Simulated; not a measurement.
**Cost of a DFT run on CaSiO₃**

```yaml
crystal:
  lattice:
    - [6.6501, 0.0, 0.0]
    - [1.5945071218, 6.5044105066, 0.0]
    - [1.0594035342, 3.0804726326, 8.7093234221]
  atoms:
    - { symbol: Ca, position: [0.7371905082, 0.7564740604, 0.0002673236] }
    - { symbol: Ca, position: [0.2628094918, 0.2435259396, 0.9997326764] }
    - { symbol: Ca, position: [0.5742835791, 0.92053744, 0.3356093602] }
    - { symbol: Ca, position: [0.4257164209, 0.07946256, 0.6643906398] }
    - { symbol: Ca, position: [0.9116910875, 0.2678802281, 0.3518978208] }
    - { symbol: Ca, position: [0.0883089125, 0.7321197719, 0.6481021792] }
    - { symbol: Si, position: [0.456982231, 0.4762637151, 0.3016863744] }
    - { symbol: Si, position: [0.543017769, 0.5237362849, 0.6983136256] }
    - { symbol: Si, position: [0.2287355702, 0.7256351842, 0.0156070984] }
    - { symbol: Si, position: [0.7712644298, 0.2743648158, 0.9843929016] }
    - { symbol: Si, position: [0.1064652735, 0.8365919294, 0.2947998375] }
    - { symbol: Si, position: [0.8935347265, 0.1634080706, 0.7052001625] }
    - { symbol: O, position: [0.5452146221, 0.2276185386, 0.4045586284] }
    - { symbol: O, position: [0.4547853779, 0.7723814614, 0.5954413716] }
    - { symbol: O, position: [0.6402216652, 0.6114308721, 0.2636582002] }
    - { symbol: O, position: [0.3597783348, 0.3885691279, 0.7363417998] }
    - { symbol: O, position: [0.3622908448, 0.4918337412, 0.137517175] }
    - { symbol: O, position: [0.6377091552, 0.5081662588, 0.862482825] }
    - { symbol: O, position: [0.1124741156, 0.6565000133, 0.9043873872] }
    - { symbol: O, position: [0.8875258844, 0.3434999867, 0.0956126128] }
    - { symbol: O, position: [0.3724614921, 0.9006832075, 0.9398954843] }
    - { symbol: O, position: [0.6275385079, 0.0993167925, 0.0601045157] }
    - { symbol: O, position: [0.0432457569, 0.808130458, 0.1358481904] }
    - { symbol: O, position: [0.9567542431, 0.191869542, 0.8641518096] }
    - { symbol: O, position: [0.9113166452, 0.8810617504, 0.4079704382] }
    - { symbol: O, position: [0.0886833548, 0.1189382496, 0.5920295618] }
    - { symbol: O, position: [0.2332037452, 0.0279939847, 0.2572916794] }
    - { symbol: O, position: [0.7667962548, 0.9720060153, 0.7427083206] }
    - { symbol: O, position: [0.2528628169, 0.593698561, 0.3889142758] }
    - { symbol: O, position: [0.7471371831, 0.406301439, 0.6110857242] }
kpoints:
  mp_grid: { grid: [3, 3, 3] }
scf:
  occupations: { method: fixed }
hamiltonian:
  xc: pbe
  pseudopotentials: { kind: paw }
output:
  forces: true
  efg:
    quadrupole_moments_barn: { Ca: -0.0408, O: -0.02558 }
    contact_densities: true
  core_levels:
    shells: { Si: "2p", Ca: "2p" }
    counted_from: valence_top
    eps_inf:
      - [2.946, -0.059, 0.021]
      - [-0.059, 2.984, 0.007]
      - [0.021, 0.007, 2.984]
```

```sh
dft run input.yaml --threads 4 --pin off --max-ram 8192MiB --backend cpu --events-out ev --progress --plain --runs-dir out
```

It runs on 4 threads of Intel Xeon Platinum 8375C CPU @ 2.90GHz (Ice Lake) (x86_64; 48 cores open to the job, memory cap 8.0 GiB, no GPU), a shared host with a load of 0.4 a core.

Task: Estimate the wall time and the peak memory.

Result: About 5.1 min of wall time (20 min of CPU time) and 1.9 GiB. The run holds 192 valence electrons in 126 bands, about 7377 plane waves a k-point and 14 irreducible k-points, and took 7 SCF iterations for the ground state, and 6 further spin-resolved or lower-symmetry cells with a core hole. Times on a shared host vary by tens of per cent.
